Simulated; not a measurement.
SnO at a changed volume: ¹⁷O NMR of the central transition

Cell: a structure deposited in the COD, relaxed with PBE at fixed cell and then changed (volume scaled by 0.96, ions relaxed).

Space group Cmme (No. 67); a = 4.9324, b = 5.6427, c = 5.4849 Å.

```
site  Wyckoff  site symmetry       x       y       z
  Sn       4g            mm2  0.0000  0.7500  0.2202
   O       4a            222  0.7500  0.5000  0.0000
```

One atom of each set is listed; the run and its k-mesh use a cell of 8 atoms with edges of 3.75, 3.75, 10.97 Å.

Method: Kohn–Sham DFT, PBE, plane waves and PAW, scalar-relativistic, 420 eV cutoff, Γ-centred 8×8×3 k-points, Fermi–Dirac smearing 0.02 eV.

¹⁷O has I = 5/2 and Q = -25.58 mb (Pyykkö 2018); at 11.7 T its Larmor frequency is ν₀ = 67.6 MHz. Only the quadrupole interaction is simulated: positions count from each site's isotropic chemical shift, and J coupling is left out, as are shift anisotropy and dipolar coupling, which fast spinning averages.

Simulated pattern of one O site (fast magic-angle spinning, Gaussian broadening 0.07 kHz):

offset (kHz), height and a bar:
```
   -2.644          0 
   -2.561          1 
   -2.479          6 ##
   -2.397          7 ##
   -2.314          7 ##
   -2.232          7 ##
   -2.150          8 ##
   -2.067          8 ##
   -1.985          8 ##
   -1.903          8 ##
   -1.820          9 ###
   -1.738         22 ######
   -1.655         45 ##############
   -1.573         58 ##################
   -1.491         87 ##########################
   -1.408         74 ######################
   -1.326         60 ##################
   -1.244         54 ################
   -1.161         52 ################
   -1.079         51 ###############
   -0.997         51 ###############
   -0.914         52 ################
   -0.832         54 ################
   -0.749         58 #################
   -0.667         65 ####################
   -0.585         82 #########################
   -0.502        100 ##############################
   -0.420         75 #######################
   -0.338         63 ###################
   -0.255         42 ############
   -0.173          4 #
   -0.091          0
```

(1) Which |C_Q| and η does the pattern imply?

Results:

(1) The pattern spans 2.30 kHz before broadening and its centre of gravity is at -1.02 kHz, which fixes P_Q; the places of the horns and steps fix η. That gives P_Q = 3.39 MHz, |C_Q| = 3.37 MHz and η = 0.20. The sign of C_Q can't be read from the pattern.

Without spin–orbit coupling (the program notes it for Sn) the gradients can shift by some per cent, and by up to a factor of two, as the program warns. With a gap of 0.4 eV on this mesh, the gradients can still move by some per cent as the k-mesh gets denser. The database positions were far from equilibrium, so the relaxed structure may not be the compound's real one.

Cost: the run behind this (8 atoms in its input) took 54 s (wall time) on one thread of Intel Xeon 6975P-C (Granite Rapids), with a peak memory of 0.58 GiB. Command: `dft run input.yaml --threads 1 --pin off --max-ram 3072MiB --backend cpu --events-out ev --progress --plain --runs-dir out`. The host was shared, and the program was a development build.
